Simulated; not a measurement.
**A Sn vacancy in cubic perovskite SrSnO3, 39 atoms, charge +1**

These are results of DFT, PBEsol, PAW, plane waves, not measurements.

Command:

```sh
dft run in.yaml --threads 8 --pin off --max-ram 118750MiB --runs-dir r --events-out ev --progress --plain --backend cuda --devices 0, --max-vram 170GiB
```

The input less its lattice and atoms (starting moments on atoms near the defect: 1 μB in all):

```yaml
crystal:
  symmetry: { detect: false }
kpoints:
  mp_grid: { grid: [1, 1, 1], shift: [0.25, 0.25, 0.25] }
hamiltonian:
  xc: pbesol
total_charge: 1
magnetization:
  spin_polarized: true
  initial_magnetization: 1
  spin_locking: { lock_magnetization: hard }
scf:
  occupations: { method: fermi_dirac, width: 0.01 }
relax:
  f_tol: 0.03
  max_steps: 80
  escape_saddle: false
  adjacent_minimum: "off"
output:
  forces: true
  eigenvalues: true
  populations: true
  charged_corrections: { epsilon: 17 }
```

Start:

```xyz
39
Lattice="8.1167 0.0000 0.0000 0.0000 8.1167 0.0000 0.0000 0.0000 8.1167" Properties=species:S:1:pos:R:3 pbc="T T T"
Sr    8.1024    8.1073    8.1158
Sr    0.0057    8.0948    4.0370
Sr    0.0256    4.0893    0.0043
Sr    0.0078    4.0734    4.0702
Sr    4.0949    8.0991    8.0786
Sr    4.0706    8.1095    4.0661
Sr    4.0614    4.0481    0.0128
Sr    4.0602    4.0610    4.0380
Sn    2.0248    2.0421    6.1229
Sn    2.0643    6.0891    2.0404
Sn    2.0454    6.0630    6.0797
Sn    6.0960    2.0106    1.9966
Sn    6.0642    2.0009    6.1118
Sn    6.1124    6.1042    2.0481
Sn    6.0922    6.0619    6.0743
O     2.0230    2.0569    0.0101
O     2.0279    2.0491    4.0675
O     2.0322    6.0800    0.0059
O     2.0326    6.1047    4.0814
O     6.1215    2.0153    0.0082
O     6.0879    2.0375    4.0579
O     6.1136    6.0897    0.0018
O     6.0963    6.0691    4.0487
O     0.0103    2.0253    2.0326
O     8.1100    2.0202    6.0561
O     8.1064    6.1009    2.0439
O     0.0031    6.0698    6.0687
O     4.0523    2.0298    2.0193
O     4.0766    2.0570    6.0612
O     4.0055    6.1136    2.0354
O     4.0055    6.0547    6.0958
O     2.0231    0.0131    2.0154
O     2.0326    0.0360    6.0915
O     1.9839    4.0579    2.0407
O     2.0314    4.0646    6.0741
O     6.1088    0.0441    2.0278
O     6.1045    0.0224    6.1050
O     6.0717    4.0558    2.0269
O     6.0992    4.0477    6.0610
```

Steps:

```csv
step,energy less the first (eV),largest force component (eV/Å)
start,0.000,2.362
1,-0.630,0.734
2,-0.787,0.364
3,-0.908,0.257
4,-0.986,0.146
5,-1.168,0.250
6,-1.512,0.329
7,-1.733,0.497
8,-1.966,0.089
9,-2.058,0.095
10,-2.070,0.092
11,-2.077,0.041
12,-2.079,0.012
```

A structure on the way, about -0.79 eV from the start:

```
Sr Sn O
1.0
     8.11670    0.00000    0.00000
     0.00000    8.11670    0.00000
     0.00000    0.00000    8.11670
Sr Sn O
8 7 24
Direct
  0.00736 0.00269 0.00478
  0.01461 0.01445 0.48719
  0.01184 0.48838 0.01443
  0.01608 0.48377 0.48474
  0.48823 0.00731 0.01129
  0.48482 0.02008 0.48207
  0.48300 0.48332 0.02210
  0.49941 0.49146 0.49535
  0.25059 0.24987 0.75083
  0.25212 0.75091 0.25013
  0.25220 0.74931 0.74947
  0.74953 0.24855 0.24859
  0.75049 0.24912 0.74974
  0.75162 0.74986 0.25085
  0.75152 0.74858 0.75010
  0.24977 0.25460 0.99770
  0.24963 0.24807 0.50245
  0.24743 0.74854 0.99921
  0.25031 0.75509 0.50093
  0.75282 0.25020 0.99885
  0.75103 0.25071 0.49980
  0.75183 0.75228 0.00090
  0.74663 0.74981 0.49965
  0.99713 0.25266 0.25626
  0.00027 0.24951 0.74439
  0.99964 0.75202 0.25174
  0.00180 0.75165 0.74941
  0.50293 0.24594 0.24459
  0.50221 0.25245 0.74886
  0.50040 0.75432 0.24899
  0.50007 0.74885 0.75177
  0.24893 0.99874 0.25132
  0.25312 0.00017 0.75067
  0.24352 0.50471 0.24644
  0.24875 0.50040 0.74981
  0.75125 0.99929 0.25053
  0.74982 0.00026 0.75247
  0.74800 0.50047 0.24898
  0.75152 0.49959 0.74794
```

End:

```
Sr Sn O
1.0
     8.11670    0.00000    0.00000
     0.00000    8.11670    0.00000
     0.00000    0.00000    8.11670
Sr Sn O
8 7 24
Direct
  0.02583 0.01798 0.00900
  0.03491 0.01770 0.47476
  0.00376 0.48731 0.03015
  0.99713 0.49013 0.49707
  0.50344 0.01033 0.00281
  0.49689 0.01311 0.46960
  0.46568 0.48273 0.02492
  0.47486 0.48240 0.49080
  0.25029 0.25019 0.74991
  0.25032 0.75019 0.24993
  0.25032 0.75021 0.74989
  0.75032 0.25023 0.24987
  0.75030 0.25016 0.74988
  0.75031 0.75020 0.24981
  0.75033 0.75025 0.74987
  0.22214 0.27927 0.98887
  0.27851 0.22110 0.51097
  0.20941 0.71923 0.99630
  0.29125 0.78119 0.50350
  0.77987 0.21118 0.99782
  0.72081 0.28921 0.50192
  0.79247 0.79649 0.99946
  0.70831 0.70394 0.50023
  0.99159 0.26881 0.27638
  0.99688 0.21117 0.71865
  0.99798 0.73088 0.28998
  0.99897 0.78722 0.70354
  0.50905 0.23168 0.22339
  0.50373 0.28922 0.78107
  0.50265 0.76950 0.20975
  0.50167 0.71319 0.79615
  0.24274 0.99264 0.23044
  0.27703 0.99810 0.79182
  0.25792 0.50772 0.26940
  0.22352 0.50230 0.70811
  0.76865 0.99793 0.29466
  0.69764 0.99897 0.71887
  0.73193 0.50250 0.20495
  0.80288 0.50144 0.78078
```

Self-consistency was reached.

Time: 15 s of wall time on one NVIDIA GB200 with 8 processor threads, on a host shared with other runs; peak host memory 1.9 GiB.

**Question.** How much energy did the relaxation gain, and which atom moved most?

**Answer.** 2.08 eV in 12 steps, from a start with small random displacements (the gain also holds any tilting of the ideal host); atom 37 (O) moved 0.52 Å, the median atom 0.35 Å (drift of the whole cell removed).

The moment started at 1 μB and ended at 1.0 μB; no other spin state is shown. The program warned that the state may not be the lowest. The one k point has no symmetry partners, which can distort the end along one axis.
